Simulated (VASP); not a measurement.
# CrCuO2 (R-3m) in VASP: single point with PBEsol+U

Aim: the single point of CrCuO2 with PBEsol+U.

All numbers are computed with VASP 6.6.1; they aren't measurements. Logs are shortened: lines on timing, memory, paths and dates and some standing lists are left out, and cuts for length are marked.

### 1 The cell of the first run

The structure is trigonal, space group R-3m (No. 166). The conventional cell has a = 3.012 Å, b = 3.012 Å, c = 16.043 Å, α = 90.00°, β = 90.00°, γ = 120.00°. Cu (site symmetry -3m) has 2 O at 1.73 Å within 2.3 Å. Cr (site symmetry -3m) has 6 O at 1.98 Å within 2.6 Å. Within 2.3 Å of O (site symmetry 3m) lie 1 Cu at 1.73 Å and 3 Cr at 1.98 Å.

### 2 Single point, PBEsol+U, collinear spin, ferrimagnetic start

Contents of INCAR:

```
SYSTEM = CrCuO2
ALGO = Normal
EDIFF = 1E-6
ENCUT = 600
GGA = PS
GGA_COMPAT = .False.
ISIF = 2
ISMEAR = -1
ISPIN = 2
KPAR = 4
LASPH = .True.
LCHARG = .False.
LDAU = .True.
LDAUJ = 0 0 0
LDAUL = -1 2 -1
LDAUPRINT = 1
LDAUTYPE = 2
LDAUU = 0 4.55 0
LMAXMIX = 4
LORBIT = 11
LREAL = .False.
LWAVE = .False.
MAGMOM = -0.02 0 0 2.74 2.74 -2.72 -0.02 0.02 -0.06 0.02 -0.02 -0.06
NBANDS = 68
NELM = 200
PREC = Accurate
SIGMA = 0.04
```

Contents of KPOINTS:

```
k-points
0
Gamma
  9 4 9
  0 0 0
```

Contents of POSCAR:

```
CrCuO2
1.0
   -3.0124329220      0.0000000000      0.0000000000
    0.0000000000     -3.4784579170     -5.3475938860
    1.5062164610     -4.3480723970      5.3475938860
Cu Cr O
3 3 6
Direct
    0.3333333330      0.6666666670      0.6666666670
    0.6666666670      0.3333333330      0.3333333330
    0.0000000000      0.0000000000      0.0000000000
    0.6666666670      0.8333333330      0.3333333330
    0.0000000000      0.5000000000      0.0000000000
    0.3333333330      0.1666666670      0.6666666670
    0.4052895830      0.4867760430      0.8105791650
    0.7386229160      0.1534427100      0.4772458320
    0.0719562490      0.8201093770      0.1439124990
    0.9280437510      0.1798906230      0.8560875010
    0.2613770840      0.8465572900      0.5227541680
    0.5947104170      0.5132239570      0.1894208350
```

Potentials or basis: VASP PAW PBE potentials, release 64 (Cu, Cr_pv, O).

The run is started by

```sh
$ cat potpaw_PBE.64/Cu/POTCAR potpaw_PBE.64/Cr_pv/POTCAR potpaw_PBE.64/O/POTCAR > POTCAR
$ mpirun -np 4 vasp_std > vasp.out
```

OUTCAR:

```text
SYSTEM = CrCuO2
   EDIFF = 1E-6
   ENCUT = 600
   GGA = PS
   ISIF = 2
   ISMEAR = -1
   ISPIN = 2
   LASPH = .True.
   LORBIT = 11
   LREAL = .False.
   NELM = 200
   PREC = Accurate

 ion  position               nearest neighbor table
   1  0.333  0.667  0.667-   7 1.73  11 1.73
   2  0.667  0.333  0.333-   8 1.73  12 1.73
   3  0.000  0.000  0.000-   9 1.73  10 1.73
   4  0.667  0.833  0.333-   9 1.98  12 1.98   9 1.98  11 1.98  11 1.98   8 1.98   5 3.01   5 3.01
                             6 3.01   6 3.01
   5  0.000  0.500  0.000-  12 1.98   7 1.98  12 1.98   7 1.98   9 1.98  10 1.98   6 3.01   4 3.01
                             6 3.01   4 3.01
   6  0.333  0.167  0.667-  10 1.98   7 1.98  10 1.98   8 1.98   8 1.98  11 1.98   5 3.01   5 3.01
                             4 3.01   4 3.01
   7  0.405  0.487  0.811-   1 1.73   6 1.98   5 1.98   5 1.98
   8  0.739  0.153  0.477-   2 1.73   6 1.98   6 1.98   4 1.98
   9  0.072  0.820  0.144-   3 1.73   4 1.98   4 1.98   5 1.98
  10  0.928  0.180  0.856-   3 1.73   6 1.98   6 1.98   5 1.98
  11  0.261  0.847  0.523-   1 1.73   4 1.98   4 1.98   6 1.98
  12  0.595  0.513  0.189-   2 1.73   4 1.98   5 1.98   5 1.98

  LATTYP: Found a base centered monoclinic cell.
 ALAT       =    13.7844106061
 B/A-ratio  =     0.2185391170
 C/A-ratio  =     0.4627963815
 COS(beta)  =    -0.3064088510

  Lattice vectors:

 A1 = (   1.5062164610,  -4.3480723970,   5.3475938860)
 A2 = (  -1.5062164610,  -4.3480723970,   5.3475938860)
 A3 = (   0.0000000000,  -3.4784579170,  -5.3475938860)

Analysis of symmetry for initial positions (statically):
=====================================================================
 Subroutine PRICEL returns following result:

  LATTYP: Found a trigonal (rhomboedric) cell.
 ALAT       =     5.6233155478
 COS(alpha) =     0.8565105842

  Lattice vectors:

 A1 = (   0.0000000015,  -1.7392289616,   5.3475938860)
 A2 = (   1.5062164595,   0.8696144816,   5.3475938860)
 A3 = (  -1.5062164580,   0.8696144738,   5.3475938860)

   3 primitive cells build up your supercell.

 Routine SETGRP: Setting up the symmetry group for a
 base centered monoclinic supercell.

 Subroutine GETGRP returns: Found  4 space group operations
 (whereof  4 operations were pure point group operations)
 out of a pool of  4 trial point group operations.

The static configuration has the point symmetry C_2h.

Analysis of symmetry for dynamics (positions and initial velocities):
=====================================================================
[... 303 lines left out ...]

  energy without entropy =      -83.58522466  energy(sigma->0) =      -83.58522466

 E-fermi :   7.0630     XC(G=0): -12.0377

 val. band max:        6.0634149930   @ k =  -0.4444   0.0000   0.2222
 cond. band min:       8.0366756529   @ k =   0.0000  -0.2500   0.2222
 fundamental gap:      1.9732606599
 Fermi energy:         7.0629716083

 spin component 1

 k-point     1 :       0.0000    0.0000    0.0000
  band No.  band energies     occupation
      1     -38.4053      1.00000
      2     -38.3214      1.00000
      3     -38.3015      1.00000
      4     -38.2828      1.00000
      5     -38.2680      1.00000
      6     -38.2529      1.00000
[... 3209 lines left out ...]
     63      11.0228      0.00000
     64      11.1858      0.00000

 [... further k-points ...]

 [bands above 64 left out]

------------------------ aborting loop because EDIFF is reached ----------------------------------------

  FORCE on cell =-STRESS in cart. coord.  units (eV):
  Direction    XX          YY          ZZ          XY          YZ          ZX
  --------------------------------------------------------------------------------------
  -------------------------------------------------------------------------------------
  Total        5.4018938      4.9922290     27.2074858      0.0000000      0.1537809      0.0000000
  in kB       68.6454173     63.4395375    345.7434157      0.0000000      1.9541951      0.0000000
  external PRESSURE =     159.2761235 kB  Pullay stress =       0.0000000 kB

 VOLUME and BASIS-vectors are now :
 -----------------------------------------------------------------------------
  energy-cutoff  :      600.00
  volume of cell :      126.08
      direct lattice vectors                 reciprocal lattice vectors
    -3.012432922  0.000000000  0.000000000    -0.331957599 -0.063885270  0.041555553
     0.000000000 -3.478457917 -5.347593886     0.000000000 -0.127770539 -0.103888883
     1.506216461 -4.348072397  5.347593886     0.000000000 -0.127770539  0.083111106

 POSITION                                       TOTAL-FORCE (eV/Angst)
 -----------------------------------------------------------------------------------
      0.00000     -5.21769      0.00000        -0.000000      0.000000      0.000000
     -1.50622     -2.60884      0.00000         0.000000     -0.008590      0.002977
      0.00000      0.00000      0.00000        -0.000000      0.008590     -0.002977
     -1.50622     -4.34807     -2.67380        -0.000000     -0.058194      0.014283
      0.00000     -1.73923     -2.67380         0.000000      0.058194     -0.014283
      0.00000     -3.47846      2.67380         0.000000      0.000000      0.000000
     -0.00000     -5.21769      1.73157        -0.000000     -0.031646      0.876269
     -1.50622     -2.60884      1.73157        -0.000000     -0.037009      0.872445
      0.00000     -3.47846     -3.61603         0.000000      0.007785      0.958348
     -1.50622     -4.34807      3.61603        -0.000000      0.037009     -0.872445
     -0.00000     -5.21769     -1.73157         0.000000      0.031646     -0.876269
     -1.50622     -2.60884     -1.73157        -0.000000     -0.007785     -0.958348
 -----------------------------------------------------------------------------------
    total drift:                                0.000000      0.000008      0.000003

  FREE ENERGIE OF THE ION-ELECTRON SYSTEM (eV)
  ---------------------------------------------------
  free  energy   TOTEN  =       -83.5852246585 eV

  energy  without entropy=      -83.5852246585  energy(sigma->0) =      -83.58522466

 total charge

# of ion       s       p       d       tot
------------------------------------------
    1        0.514   0.442   9.238  10.194
    2        0.514   0.442   9.238  10.194
    3        0.514   0.442   9.238  10.194
    4        0.308   6.373   4.054  10.735
    5        0.308   6.373   4.054  10.735
    6        0.308   6.373   4.052  10.733
    7        1.545   3.549   0.000   5.094
    8        1.545   3.549   0.000   5.094
    9        1.545   3.548   0.000   5.093
   10        1.545   3.549   0.000   5.094
   11        1.545   3.549   0.000   5.094
   12        1.545   3.548   0.000   5.093
--------------------------------------------------
tot         11.736  41.739  39.874  93.349

 magnetization (x)

# of ion       s       p       d       tot
------------------------------------------
    1        0.005   0.002  -0.011  -0.005
    2        0.005   0.002  -0.003   0.004
    3        0.005   0.002  -0.003   0.004
    4        0.023   0.029   2.924   2.976
    5        0.023   0.029   2.924   2.976
    6       -0.017  -0.027  -2.913  -2.957
    7       -0.001  -0.013   0.000  -0.014
    8        0.002   0.013   0.000   0.015
    9       -0.005  -0.041   0.000  -0.045
   10        0.002   0.013   0.000   0.015
   11       -0.001  -0.013   0.000  -0.014
   12       -0.005  -0.041   0.000  -0.045
--------------------------------------------------
tot          0.034  -0.044   2.920   2.910
```

stdout:

```text
POSCAR found type information on POSCAR CuCrO
 POSCAR found :  3 types and      12 ions
 scaLAPACK will be used
 -----------------------------------------------------------------------------
|                                                                             |
|                                                                             |
|     You enforced a specific xc type in the INCAR file but a different       |
|     I HOPE YOU KNOW WHAT YOU ARE DOING!                                     |
|                                                                             |
 -----------------------------------------------------------------------------

 LDA part: xc-table for (Slater+PW92), standard interpolation
 POSCAR, INCAR and KPOINTS ok, starting setup
 FFT: planning ... GRIDC
 FFT: planning ... GRID_SOFT
 FFT: planning ... GRID
 WAVECAR not read
 entering main loop
```

It took 23 min on 4 MPI ranks of AMD EPYC 7R43 (Zen 3), shared host; peak memory 1.2 GiB.

Results:

```
Free energy                                           : -83.5852 eV
Pressure                                              : 15.9 GPa
Largest force                                         : 0.958 eV/Å
Band gap on the k mesh                                : 1.97 eV
Net moment                                            : 3.00 μB per cell
Site moments                                          : Cu -0.01, +0.00 (each value once); Cr +2.98, -2.96 (each value once); O -0.01, +0.01, -0.04 (each value once) μB
Valence electrons inside the program's atomic spheres : Cu 10.19; Cr 10.73; O 5.09
```

Forces on the atoms (eV/Å):
```
Cu   0.000  0.000  0.000
Cu   0.000 -0.009  0.003
Cu   0.000  0.009 -0.003
Cr   0.000 -0.058  0.014
Cr   0.000  0.058 -0.014
Cr   0.000  0.000  0.000
O    0.000 -0.032  0.876
O    0.000 -0.037  0.872
O    0.000  0.008  0.958
O    0.000  0.037 -0.872
O    0.000  0.032 -0.876
O    0.000 -0.008 -0.958
```

Levels at points of the mesh, in eV from the valence-band top:
Spin up:
```tsv
k point	band 51	band 52	band 53	band 54	band 55	band 56	band 57	band 58
(0.00, 0.00, 0.00)	-0.95	-0.93	-0.76	-0.74	2.13	2.47	3.11	3.21
(0.00, 0.50, 0.00)	-0.91	-0.81	-0.67	-0.04	2.50	2.54	3.06	3.06
```
Spin down:
| k point | band 49 | band 50 | band 51 | band 52 | band 53 | band 54 |
| --- | --- | --- | --- | --- | --- | --- |
| (0.00, 0.00, 0.00) | -0.94 | -0.82 | -0.73 | 2.29 | 2.61 | 3.08 |
| (0.00, 0.50, 0.00) | -0.91 | -0.75 | -0.04 | 2.39 | 2.80 | 3.18 |

Eigenvalues of the final occupation matrices:
| site | spin | trace | eigenvalues |
| --- | --- | --- | --- |
| site 4 d | 1 | 3.51 | 0.32 0.33 0.95 0.95 0.96 |
| site 4 d | 2 | 0.58 | 0.04 0.05 0.05 0.22 0.22 |
| site 5 d | 1 | 3.51 | 0.32 0.33 0.95 0.95 0.96 |
| site 5 d | 2 | 0.58 | 0.04 0.05 0.05 0.22 0.22 |
| site 6 d | 1 | 0.58 | 0.04 0.05 0.05 0.22 0.22 |
| site 6 d | 2 | 3.50 | 0.31 0.33 0.95 0.95 0.96 |

Caveat: the stress differs along the axes, from 6 to 35 GPa; the PAW data sets were made with another functional, which shifts forces and pressure a little. The state reached can hang on the start; a lower one may exist.
